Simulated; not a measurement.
## What DFT gives for VF$_{3}$

```
CELL_PARAMETERS angstrom
3.95954 0.00000 0.00000
0.00000 3.95954 0.00000
0.00000 0.00000 7.91907
ATOMIC_POSITIONS crystal
V 0.00000 0.00000 0.00000
V 0.00000 0.00000 0.50000
F 0.50000 0.00000 0.00000
F 0.50000 0.00000 0.50000
F 0.00000 0.50000 0.00000
F 0.00000 0.50000 0.50000
F 0.00000 0.00000 0.25000
F 0.00000 0.00000 0.75000
```

Method: PBEsol, with U_eff = 3.03 eV on V d (all-electron-ortho-atomic projectors), collinear spin; PAW, plane waves to 420 eV, 6×6×3 Γ-centred mesh, fermi-dirac occupations (width 0.0743 eV), atoms fixed.

Magnetic state (reached from a saved solution, and it need not be the lowest): V1 up, V2 up.

Question: Describe some of the short contacts.

Answer: V–F at 1.98 Å: least valence density 0.52 e/Å³ and ELF 0.09 there. These are pseudo-fields; inside the PAW spheres they differ from the all-electron ones.

Question: Is there a gap, and of what kind?

Answer: The gap is 1.24 eV, indirect or between spins (the least direct gap found is 1.98 eV).

Question: Are the atoms at rest?

Answer: Nearly at rest: the largest force is 0.028 eV/Å.

Question: Which orbitals make up the band edges?

Answer: Within 0.7 eV of the edges, the states project mainly on V d (67 %) and F p (31 %) below the gap and on V d (87 %) above it.

Question: How large are the moments?

Answer: V1 +1.87, V2 +1.87 μB of spin moment in Bader basins; net size 4.00 μB a cell.

Question: How is the charge shared?

Answer: Bader charges in e: V +2.15, F -0.72. In the mean V gives up most and F takes most.

Question: Is the cell too large or too small?

Answer: The pressure is -6.1 GPa (compression positive), so with the atoms held at these fractions the cell would first shrink.

Origin: a known structure type with other elements, at an estimated volume, so it need not be a known compound.

Time and hardware: the run behind this (8 atoms in its input) needed 4.6 min (wall time) on one thread (processor not recorded). The program was a development build.
